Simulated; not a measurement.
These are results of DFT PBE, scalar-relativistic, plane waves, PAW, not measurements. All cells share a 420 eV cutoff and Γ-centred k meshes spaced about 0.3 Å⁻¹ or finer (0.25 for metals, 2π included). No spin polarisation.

Temperature and zero-point effects are left out.

Two relaxed structures of P3C:

1.

```yaml
crystal:
  lattice:
    - [5.30610, -3.06854, 0.00000]
    - [5.30610, 3.06854, 0.00000]
    - [-1.70721, 0.00000, 5.61682]
  atoms:
    - { symbol: P, position: [0.60010, 0.60010, 0.12363] }
    - { symbol: P, position: [0.39990, 0.39990, 0.87637] }
    - { symbol: P, position: [0.61157, 0.10715, 0.11252] }
    - { symbol: P, position: [0.10715, 0.61157, 0.11252] }
    - { symbol: P, position: [0.38843, 0.89285, 0.88748] }
    - { symbol: P, position: [0.89285, 0.38843, 0.88748] }
    - { symbol: C, position: [0.06142, 0.06142, 0.97839] }
    - { symbol: C, position: [0.93858, 0.93858, 0.02161] }
```

2.

```yaml
crystal:
  lattice:
    - [6.23071, 0.00000, 0.00000]
    - [-3.11535, 5.39595, 0.00000]
    - [0.00000, 0.00000, 4.05459]
  atoms:
    - { symbol: P, position: [0.17120, 0.34241, 0.83433] }
    - { symbol: P, position: [0.17120, 0.82880, 0.83433] }
    - { symbol: P, position: [0.65759, 0.82880, 0.83433] }
    - { symbol: P, position: [0.82880, 0.17120, 0.16567] }
    - { symbol: P, position: [0.34241, 0.17120, 0.16567] }
    - { symbol: P, position: [0.82880, 0.65759, 0.16567] }
    - { symbol: C, position: [0.33333, 0.66667, 0.91958] }
    - { symbol: C, position: [0.66667, 0.33333, 0.08042] }
```

Problem. Which form is favoured at zero pressure, and by what margin per atom?

Solution. Cell 1 is lower, by 48 meV/atom. Cell 1 has space group C2/m (No. 12), 22.9 Å³/atom and a gap of 1.00 eV on its mesh; cell 2 has space group P-3m1 (No. 164), 17.0 Å³/atom and no gap. Counting P atoms around C (those within 1.25 times the shortest such distance or 1.15 times the sum of covalent radii, 1.27 where that leaves under three), cell 1 has C 2 and cell 2 has C 3. Cell 1 holds P–P nets (shortest 2.20 Å) and C–C pairs (shortest 1.40 Å); cell 2 holds P–P units of three or more atoms (shortest 2.28 Å). Even the lower one lies +0.37 eV/atom against the reference forms of the elements (uncorrected), so neither is stable at this level. In cell 1, P on a site of symmetry m has 3 P at 2.20 Å; P on a site of symmetry 1 has 1 C at 1.89 Å and 2 P at 2.20–2.31 Å; C is surrounded by 1 C at 1.40 Å and 2 P at 1.89 Å. In cell 2, P is surrounded by 1 C at 1.78 Å and 2 P at 2.28 Å; around C lie 3 P at 1.78 Å. Both come from trial cells of a structure search, whose lowest cell (P2/m, 18.8 Å³/atom) lies 39 meV/atom below the lower of the two.

Weakly bound directions are ill-defined at this level, which has no dispersion term (C2/m, P-3m1), and this can change margins and order among such cells. Kohn–Sham gaps at this level usually fall short of measured ones. Trial moments fell under 0.15 μB along the way in P-3m1; another start might hold them. With atoms moved at random, cell 1 came back. Cell 2 had no clear such test and can be a saddle point. Some types were kept out of the candidates beforehand, so the set may lack a known form.

Wall times with 8 atoms in the input, where recorded: PBE single point (2 runs), 9.4 to 9.9 s each; PBE cell relaxation (3 runs), 47 to 90 s each. They ran on one thread of Intel Xeon Platinum 8259CL (Skylake/Cascade Lake). Launch command: `dft run input.yaml --threads 1 --pin off --max-ram 2560MiB --backend cpu --events-out ev --progress --plain --runs-dir out`. This isn't a like-for-like benchmark. The hosts were shared, so the times are rough. The program was a development build.
